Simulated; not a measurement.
# RaBr2 (fluorite): other levels of theory at one geometry

One table from this session's results is given with a row withheld; the runs are named, their logs left out.

Program: an electronic-structure code. Level of theory: DFT at several levels, plane waves, PAW. These are calculated values, not measurements.

4 further runs of the same task are left out: 3 that didn't finish, 1 set aside as unsound or not needed.

## Starting point

Symmetry: Fm-3m, No. 225, cubic system. The conventional cell has a = 7.946 Å, b = 7.946 Å, c = 7.946 Å, α = 90.00°, β = 90.00°, γ = 90.00°. Ra (site symmetry m-3m) is surrounded by 8 Br at 3.44 Å. Around Br (site symmetry -43m) lie 4 Ra at 3.44 Å.

Coordinates:

```cif
data_structure
_symmetry_space_group_name_H-M 'Fm-3m'
_symmetry_Int_Tables_number 225
_cell_length_a 7.9459
_cell_length_b 7.9459
_cell_length_c 7.9459
_cell_angle_alpha 90.000
_cell_angle_beta 90.000
_cell_angle_gamma 90.000
_cell_volume 501.68
loop_
_atom_site_label
_atom_site_type_symbol
_atom_site_symmetry_multiplicity
_atom_site_Wyckoff_symbol
_atom_site_fract_x
_atom_site_fract_y
_atom_site_fract_z
_atom_site_occupancy
Ra1 Ra 4 a 0.00000 0.00000 0.00000 1
Br1 Br 8 c 0.25000 0.75000 0.75000 1
```

An earlier run at PBE left this cell at 41.806 Å³/atom and 0.00 GPa (6×6×6 mesh), mesh gap 4.24 eV.

Levels to run: PBE+SOC; r²SCAN; PBEsol; LDA. Hardware: 2 threads of an Arm CPU, shared host.

Set-up of the first run:

input.yaml

```yaml
crystal:
  lattice:
    - [0.0, 3.9729355616, 3.9729355616]
    - [3.9729355616, 0.0, 3.9729355616]
    - [3.9729355616, 3.9729355616, 0.0]
  atoms:
    - { symbol: Ra, position: [0.0, 0.0, 0.0] }
    - { symbol: Br, position: [0.25, 0.25, 0.25] }
    - { symbol: Br, position: [0.75, 0.75, 0.75] }
basis:
  ecutwfc: 600
  ecutrho_ratio: 5
kpoints:
  mp_grid: { grid: [6, 6, 6] }
hamiltonian:
  xc: pbe
scf:
  occupations: { method: gaussian, width: 0.05 }
output:
  forces: true
  stress: true
  eigenvalues: true
  populations: true
  dos: { projected: true, de: 0.02 }
  write_density: true
  write_potential: true
  elf: true
  volumetric_format: npy
magnetization:
  noncollinear: true
  spin_orbit: true
```

The run is started by

```console
dft run input.yaml --threads 2 --pin off --max-ram 3072MiB --backend cpu --events-out ev --progress --plain --runs-dir out
```

Steps of the session up to this table: PBE+SOC; r²SCAN; PBEsol; LDA.

One table of the session follows, with a row left open; its other results are not shown here.

```
  level  gap on the mesh (eV)  pressure (GPa)
    PBE                  4.24             0.0
    LDA                  3.85            -2.6
 PBEsol                  4.09            -1.5
PBE+SOC                  4.17             0.0
 r²SCAN                     ?               ?
```

**Question.** Estimate the row for r²SCAN.

As computed: gap on the mesh (eV): 4.86; pressure (GPa): -0.3. In the column «gap on the mesh (eV)» it is the highest.

The pressure runs from -2.6 GPa (LDA) to 0.0 GPa (PBE); a negative pressure means that level wants a smaller cell, a positive one a larger cell. The gap is widest with r²SCAN (4.86 eV) and narrowest with LDA (3.85 eV). Total energies of different levels have different zeros and can't be compared.

Wall-clock times with 3 atoms in the input: PBEsol single point, 3.3 s; LDA single point, 3.4 s; r2SCAN single point, 7.2 s; PBE single point, 18 s; PBE single point with spin-orbit coupling, 25 s. They ran on 2 threads (processor not recorded). This isn't a like-for-like benchmark. The program was a development build.
